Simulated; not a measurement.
CdCl2 (CdCl2 type), relaxed with r2SCAN+rVV10, was run in a PAW code under altered settings. All numbers are computed, without spin polarisation but where a row says otherwise.

```
CELL_PARAMETERS angstrom
1.91608 1.10625 5.82365
-1.91608 1.10625 5.82365
0.00000 -2.21250 5.82365
ATOMIC_POSITIONS crystal
Cd 0.00000 0.00000 0.00000
Cl 0.25114 0.25114 0.25114
Cl 0.74886 0.74886 0.74886
```

The base run's other keys:
```yaml
kpoints:
  mp_grid: { grid: [4, 4, 4] }
hamiltonian:
  xc: hse06
scf:
  occupations: { method: fixed }
  n_extra_bands: 4
```

It takes 13 iterations with 1453 plane waves at 420 eV and 13 k points, and leaves a mean stress of +1.33 GPa. The gap over this mesh is 4.924 eV.

Outcomes, with energy and stress as changes against the base:
```tsv
setting	outcome	ΔF (meV/atom)	Δ mean stress (GPa)	gap on the mesh (eV)	iterations
hamiltonian.xc: r2scan50 (cutoff then 500 eV)	converged	–	-1.5	7.968	19
PBE hybrid, exx coeff 0.15, omega 0.2078 1/Å	converged	–	+0.5	4.351	12
PBE hybrid, exx coeff 0.05, omega 0.1 1/Å	converged	–	+1.0	3.862	10
PBE hybrid, exx coeff 0.35, unscreened	converged	–	-0.6	6.531	17
scf.occupations: gaussian 0.5	converged	0.0	0.0	4.924	13
```
A dash marks a value that wasn't obtained or can't be compared. Stress is positive in compression.

- hamiltonian.xc: r2scan50. The cutoff follows the functional, from 420 to 500 eV. The mean stress moves by -1.5 GPa and the gap on the mesh by +3.044 eV (to 7.968). It's another functional on the same cell, so totals aren't comparable.
- PBE hybrid, exx coeff 0.15, omega 0.2078 1/Å. That is 15 % exact exchange, screened with ω = 0.2078 1/Å, against HSE06's 25 % screened at 0.208 1/Å. The mean stress moves by +0.5 GPa and the gap on the mesh by -0.573 eV (to 4.351). Totals of different functionals aren't comparable.
- PBE hybrid, exx coeff 0.05, omega 0.1 1/Å. That is 5 % exact exchange, screened with ω = 0.1 1/Å, against HSE06's 25 % screened at 0.208 1/Å. The mean stress moves by +1.0 GPa and the gap on the mesh by -1.062 eV (to 3.862). Totals of different functionals aren't comparable. The program warns that on this mesh the truncation of the exchange isn't bounded, so part of the change can be an error of the mesh.
- PBE hybrid, exx coeff 0.35, unscreened. That is 35 % exact exchange, at all ranges, against HSE06's 25 % screened at 0.208 1/Å. The mean stress moves by -0.6 GPa and the gap on the mesh by +1.608 eV (to 6.531). Totals of different functionals aren't comparable.

Within 1 meV an atom, 0.1 GPa and 0.005 eV of the base stay: scf.occupations: gaussian 0.5.

The runs are scalar-relativistic, without spin-orbit coupling.

The program warns that its thresholds are loose for a hybrid's stress.

The meshes of the hybrids are coarse, so their gaps aren't converged to the digits shown.

Cost: 6 timed runs behind this (inputs of 3 atoms) took 12 to 21 s of wall time each (median 13 s), on 4 threads (processor not recorded). Of these: HSE06 single point, 12 s. Launch command: `dft run input.yaml --threads 4 --pin off --max-ram 3686MiB --backend cpu --events-out ev --progress --plain --runs-dir out`. The program was a development build.
